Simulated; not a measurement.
Input

```yaml
crystal:
  lattice:
    - [0.0, 2.9294379036, 2.9294379036]
    - [2.9294379036, 0.0, 2.9294379036]
    - [2.9294379036, 2.9294379036, 0.0]
  atoms:
    - { symbol: Au, position: [0.125, 0.125, 0.125] }
    - { symbol: Au, position: [0.875, 0.875, 0.875] }
hamiltonian:
  xc: pbesol
  pseudopotentials:
    kind: paw
    paw:
      Au: "pseudopotentials/Au.paw"
basis:
  ecutwfc: 420
  fft_grid_basis: typed
kpoints:
  mp_grid: { grid: [10, 10, 10], shift: [0, 0, 0] }
magnetization:
  spin_polarized: false
scf:
  occupations: { method: fermi_dirac, width: 0.1 }
  lower_state_search: "off"
output:
  stress: true
  write_density: true
  write_potential: true
  elf: true
  volumetric_format: npy
```

and its output:

```
Warning: the record states the generating functional pbe (its physics header spells it `PBE`), which answers neither for hamiltonian.xc's functional nor for the pbesol family's — results may be inconsistent (PPs are generated against a specific XC)
Engine: dft, x86_64-unknown-linux-gnu
Pseudopotentials: kind: paw
Pseudopotential: Au, paw, valence charge 19, recommended cutoff 420 eV (normal) 
Functional definition: PBEsol
  exchange = pbesol_x
  correlation = pbesol_c
Crystal: 2 atoms, lattice volume = 50.279 Å³
Basis set: ecut = 420 eV, 941 PW (Γ)
Bands: 23, of which v1, the nominal top of the filled ones, is band 19 counted from 1 (18 counted from 0)
Symmetry: 48 space group operations
Space group: Fd-3m (ITA 227), of the structure as read, at distance tolerance 3.7e-5 Å
k-points: 47 of 1000
Non-local potential: Au, projectors of the file, l = 0: 3, l = 1: 2, l = 2: 2, l = 3: 1
PAW form: soft (Blöchl's): semilocal exchange-correlation on the pseudo side does not see the compensation charge
PAW frozen core: Au, regenerated for the run's functional, and the local potential with it (the file was generated under x = pbe(κ = 0.804, μ = 0.2195149727645171), c = pbe(β = 0.06672455060314922))
PAW one-centre angular grid: Au, 590 points (default); XC on 64 Gauss nodes
Initial density: superposition of atomic densities (neutral atoms: chi_scale 0, normalization atom), corrected by the library's trained network
Initial wavefunctions: pseudopotential atomic-orbital guess
Functional: x = pbesol(κ = 0.804, μ = 0.12345679012345678), c = pbesol(β = 0.046)
SCF iter   1: F=—  HF=-26012.236488 eV  |F-HF|=—  |Δ(HF+E_count)|=         —  Δρ=2.03e-3  dr2=1.95e-3  ethr=1.77e-3  ⟨swp⟩=6.3  Hψ=4592  notcnv=0
SCF iter   2: F=—  HF=-26012.237504 eV  |F-HF|=—  |Δ(HF+E_count)|=   1.02e-3  Δρ=1.01e-3  dr2=5.48e-4  ethr=5.13e-6  ⟨swp⟩=2.2  Hψ=2194  notcnv=0
SCF iter   3: F=—  HF=-26012.237742 eV  |F-HF|=—  |Δ(HF+E_count)|=   2.38e-4  Δρ=2.98e-4  dr2=6.91e-5  ethr=1.44e-6  ⟨swp⟩=2.0  Hψ=1567  notcnv=0
SCF iter   4: F=—  HF=-26012.237798 eV  |F-HF|=—  |Δ(HF+E_count)|=   5.62e-5  Δρ=1.08e-4  dr2=8.44e-6  ethr=1.82e-7  ⟨swp⟩=2.1  Hψ=1643  notcnv=0
SCF iter   5: F=—  HF=-26012.237801 eV  |F-HF|=—  |Δ(HF+E_count)|=   2.90e-6  Δρ=4.09e-5  dr2=7.29e-7  ethr=2.22e-8  ⟨swp⟩=2.1  Hψ=1551  notcnv=0
SCF iter   6: F=-26012.237801 eV  HF=-26012.237801 eV  |F-HF|=1.71e-9  |Δ(HF+E_count)|=   6.15e-7  Δρ=7.99e-6  dr2=2.05e-8  ethr=2.63e-10  ⟨swp⟩=6.7  Hψ=7116  notcnv=0
SCF 1 converged in 6 iterations: F = -26012.237801 eV  dr2 = 2.05e-8
SCF converged after 6 iterations
Free energy (F): -26012.237801 eV
Harris-Foulkes:  -26012.237801 eV  (|F-HF|=1.71e-9)
Internal energy: -26012.211818 eV  (E = F + TS)
E sigma→0 (E₀):  -26012.224810 eV
Entropy (-TS):   -0.025983 eV (-12.992 meV/atom)
Fermi energy:    11.688277 eV
--- Per-component energies (eV) ---
  E_band       = -726.094119
  E_kinetic    = 1212.071011
  E_local      = -5216.011092  (includes V_loc(G=0)·N_el)
  E_nonlocal   = 155.130899
  E_hartree    = 2199.758313
  E_xc         = -451.998356
  E_vxc        = -547.576173  (∫ρ·V_xc dr)
  E_paw        = -19132.362063  (= ΣΔE_a)
  E_vpaw       = -729.237054  (= ΣTr[D̂ρ^β])
  E_aug_tail   = 0.002787  (compensation charges beyond the density's cutoff)
  E_ewald      = -4779.422275
  E_core_change = 0.618958  (= ΣΔE_core)
  E_smearing   = -0.025983  (= −TS)
  E_closure    = 0.000000  (closes the sum)
  Σ components = -26012.237801   (vs F -26012.237801, Δ=0.00e0)
--- Stress (GPa, compression-positive) ---
        7.377037       0.000000      -0.000000
       -0.000000       7.377037       0.000000
       -0.000000      -0.000000       7.377037
  P = ⅓ Tr σ = 7.3770 GPa (73.770 kbar)
--- Band table (eV; the first three rows and the last of 47) ---
  k-point 0: bands = ["-93.1481", "-93.0939", "-44.6723", "-44.6723", "-44.6723", "-44.4113", "-44.4113", "-44.4113", "4.7318", "6.8749", "6.8749", "6.9144", "6.9144", "6.9144", "9.1103", "9.1103", "9.1103", "10.4432", "10.4432", "21.2747", "21.7909", "22.1998", "22.1998"]
  k-point 1: bands = ["-93.1471", "-93.0949", "-44.6747", "-44.6747", "-44.6707", "-44.4132", "-44.4089", "-44.4089", "4.8664", "6.7326", "6.7326", "6.9040", "7.0973", "7.0973", "9.0670", "9.0947", "9.0947", "10.4443", "10.4443", "19.5250", "21.3323", "21.4491", "21.4491"]
  k-point 2: bands = ["-93.1443", "-93.0977", "-44.6806", "-44.6806", "-44.6662", "-44.4182", "-44.4030", "-44.4030", "5.2386", "6.6505", "6.6505", "6.8787", "7.2651", "7.2651", "8.9992", "9.0911", "9.0911", "10.4330", "10.4330", "16.9909", "20.4632", "20.4632", "21.1167"]
  k-point 46: bands = ["-93.1210", "-93.1210", "-44.7179", "-44.7179", "-44.5430", "-44.5430", "-44.3658", "-44.3658", "6.3674", "6.3674", "6.9214", "6.9214", "8.0762", "8.0762", "8.3990", "8.3990", "10.6971", "10.6971", "11.9977", "11.9977", "14.4489", "14.4489", "22.8576"]
```

Launched by

```sh
dft run input.yaml --threads 2 --pin off --max-ram 5120MiB --backend cpu --events-out ev --progress --plain --runs-dir out
```

On 2 threads of Intel(R) Xeon(R) Platinum 8488C (Sapphire Rapids) (shared host) this took about 1.1 s of wall time and 2.1 s of CPU time.
